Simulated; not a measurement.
This LiHgS structure is the end of a relaxation. The cell was found from a structure generator's guess, not taken from experiment.

Level of theory: DFT PBE, scalar-relativistic, plane waves, PAW. Cutoff 420 eV, Γ-centred mesh, Gaussian smearing, no spin polarisation.

```
CELL_PARAMETERS angstrom
3.64526 0.00000 0.00000
0.00000 3.64526 0.00000
0.00000 0.00000 5.19549
ATOMIC_POSITIONS crystal
Li 0.50000 0.50000 0.50000
Hg 0.00000 0.00000 0.00000
S 0.00000 0.00000 0.50000
```

The zero of energy is the elements' standard structures at the same level; no fitted shifts are applied. The references include crystalline Hg.

Task: Find its symmetry and describe it.

Result: P4/mmm (No. 123). Conventional cell: a = 3.645 Å, c = 5.195 Å. Around Li lie 4 S at 2.58 Å; Hg is surrounded by 2 S at 2.60 Å; S has 4 Li at 2.58 Å and 2 Hg at 2.60 Å.

Task: How far does it lie from the elements in energy?

Result: −0.55 eV/atom. A negative formation energy is needed for stability but isn't enough: competing phases decide.

Task: Is it a metal?

Result: Yes, bands cross the Fermi level on the 14×14×10 mesh.

The last run used a 14×14×10 mesh (in the run's order of axes) for its 3-atom cell and Gaussian smearing of 0.10 eV. These runs have no spin–orbit coupling, which can matter for Hg. An odd number of electrons in the primitive cell allows no gap without spin; a larger cell or a magnetic state could open one. The reference form of S is held partly by dispersion forces, which this level lacks. Symmetry constrained the relaxation, so the result can be a saddle point.

Wall-clock times with 3 atoms in the input, where recorded: PBE single point, 2.4 s; PBE cell relaxation (2 runs), 22 to 68 s each. They ran on one thread of Arm Neoverse V1. Launch command: `dft run input.yaml --threads 1 --pin off --max-ram 2048MiB --backend cpu --events-out ev --progress --plain --runs-dir out`. Each time covers all that its run computed. The hosts were shared, so the times are rough. The program was a development build.
